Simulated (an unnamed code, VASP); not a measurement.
# HgS: VASP beside the unnamed code

Contents of INCAR:

```
SYSTEM = HgS
  PREC = Accurate
  ENCUT = 600
  EDIFF = 1E-6
  ISMEAR = -1
  SIGMA = 0.05
  LREAL = .FALSE.
  LASPH = .TRUE.
  NELM = 100
  ALGO = Normal
  ISIF = 3
  LWAVE = .FALSE.
  LCHARG = .FALSE.
  GGA = CA
  IBRION = 2
  NSW = 40
  EDIFFG = -0.01
```

File KPOINTS:

```
regular mesh
0
G
  8 8 5
  0 0 0
```

POSCAR

```
HgS
1.0
    3.6461656500      0.0000000000      0.0000000000
   -1.8230828300      3.1576720800      0.0000000000
    0.0000000000      0.0000000000      5.8649832200
Hg S
1 1
Direct
    0.3333333300      0.6666666700      0.0000000000
    0.6666666700      0.3333333300      0.5000000000
```

input.yaml

```yaml
crystal:
  lattice:
    - [3.64616565, 0.0, 0.0]
    - [-1.82308283, 3.15767208, 0.0]
    - [0.0, 0.0, 5.86498322]
  atoms:
    - { symbol: Hg, position: [0.33333333, 0.66666667, 0.0] }
    - { symbol: S, position: [0.66666667, 0.33333333, 0.5] }
hamiltonian:
  xc: lda
  pseudopotentials: { kind: paw }
kpoints:
  mp_grid: { grid: [8, 8, 5] }
scf:
  occupations: { method: fermi_dirac, width: 0.05 }
output:
  forces: true
  stress: true
  eigenvalues: true
relax:
  f_tol: 0.01
  max_steps: 40
  cell: { stress_tol: 0.05 }
```

The cell was built by a generator and needn't be a form met in nature.

Alike in both runs: task relaxation of cell and atoms; functional LDA; k mesh 8 × 8 × 5; occupations fermi-dirac, width 0.05 eV; no spin polarisation.

|  | VASP | unnamed code |
| --- | --- | --- |
| version | VASP 6.6.1 | unnamed code |
| potentials or method | VASP PAW LDA potentials, release 64 (Hg, S) | unnamed-code PAW |
| plane-wave cutoff (eV) | 600 | 420 |
| valence electrons in the cell | 18 | 26 |

|  | VASP | unnamed code | unnamed code less VASP |
| --- | --- | --- | --- |
| gap on the k mesh at the Fermi level, each at its own relaxed structure (eV) | none | none | - |
| relaxed volume (Å³/atom) | 20.33 | 20.14 | -0.197 |
| relaxed cell length with the largest relative difference (Å) | 3.691 | 3.676 | -0.0144 |
| energy change over the relaxation (meV/atom) | -1283 | -1301 | -17.7 |

A gap of «none» marks a metal or a gap that the smearing closes. The two sets of potentials don't hold the same shells in valence.

Caveats: the volume moved by over 15 %; the plane-wave basis is chosen anew once the cell has moved, so the energies of steps on either side of that aren't comparable (unnamed code); the PAW data sets come from PBE, with cores solved anew for the run's functional, which leaves a small shift of forces and pressure (unnamed code). Spin-orbit coupling is left out, which matters for the levels of Hg.

Run times:

|  | VASP | unnamed code |
| --- | --- | --- |
| wall time | not given | 10 s |
| run on | 1 core | 2 threads |
| processor | Intel Xeon Platinum 8488C (Sapphire Rapids) | Intel Xeon 6975P-C (Granite Rapids) |
| launch command | `mpirun -np 1 vasp_std > vasp.out` | `dft run input.yaml --threads 2 --pin off --max-ram 5632MiB --backend cpu --events-out ev --progress --plain --runs-dir out` |

Each time is that of a single run on a shared host, so it is rough. The unnamed code's time covers its whole relaxation, of 14 steps. The unnamed code was a development build. These times show the scale of the cost.
